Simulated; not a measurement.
Method: DFT PBE, scalar-relativistic, plane waves, PAW. Several structures of W2Cl3 from a search were relaxed, and the powder pattern of one of them was computed from 10° to 70° in 2θ (λ = 1.5406 Å).

Cu Kα1 powder pattern (kinematic, no thermal factors).
| 2θ (°) | relative intensity |
| --- | --- |
| 15.09 | 30 |
| 22.72 | 1 |
| 30.45 | 1 |
| 32.90 | 21 |
| 33.80 | 56 |
| 36.38 | 63 |
| 38.32 | 13 |
| 40.36 | 100 |
| 45.44 | 52 |
| 46.39 | 12 |
| 51.38 | 10 |
| 54.71 | 8 |
| 58.04 | 14 |
| 58.75 | 26 |
| 59.33 | 21 |
| 61.03 | 6 |
| 65.34 | 6 |
| 67.61 | 1 |
| 69.00 | 3 |
| 69.53 | 7 |

Question: Which structure gives it?
A.

```
W Cl
1.0
     6.94080    0.00000    0.00000
    -3.47040    6.01091    0.00000
     0.00000    0.00000    7.36255
W Cl
4 6
Direct
  0.79776 0.20224 0.00000
  0.79776 0.59551 0.00000
  0.40449 0.20224 0.00000
  0.00000 0.00000 0.00000
  0.50141 0.49859 0.77848
  0.50141 0.00281 0.77848
  0.99719 0.49859 0.77848
  0.50141 0.49859 0.22152
  0.50141 0.00281 0.22152
  0.99719 0.49859 0.22152
```

B.

```
W Cl
1.0
     3.06418    0.00000    0.00000
    -1.53209    2.65366    0.00000
     0.00000    0.00000   24.52426
W Cl
4 6
Direct
  0.66667 0.33333 0.65594
  0.66667 0.33333 0.84406
  0.33333 0.66667 0.34406
  0.33333 0.66667 0.15594
  0.33333 0.66667 0.91426
  0.66667 0.33333 0.41426
  0.66667 0.33333 0.75000
  0.33333 0.66667 0.58574
  0.66667 0.33333 0.08574
  0.33333 0.66667 0.25000
```

C.

```
W Cl
1.0
     3.14068    0.00000    0.00000
    -1.57034    2.71991    0.00000
     0.00000    0.00000   11.73420
W Cl
2 3
Direct
  0.33333 0.66667 0.58159
  0.66667 0.33333 0.41841
  0.66667 0.33333 0.73226
  0.33333 0.66667 0.26774
  0.00000 0.00000 0.00000
```

Answer: C. Its strongest line, at 2θ = 40.36°, has d = λ/(2 sin θ) = 2.233 Å and is the (1 0 3) reflection of the conventional P-3m1 cell with a = 3.141 Å, c = 11.734 Å. The others have their strongest lines at 12.0° (P-6m2); 14.4° (P6_3/mmc). In energy it is the lowest of those shown.

These are computed cells and needn't be stable.

Cost: 3 of the runs behind this (PBE cell relaxation; inputs of 5 to 10 atoms) needed 83 s to 4.9 min of wall time each, on one thread of Intel Xeon at 2.7 GHz. Launch command: `dft run input.yaml --threads 1 --pin off --max-ram 2560MiB --backend cpu --events-out ev --progress --plain --runs-dir out`. The hosts were shared, and the program was a development build.
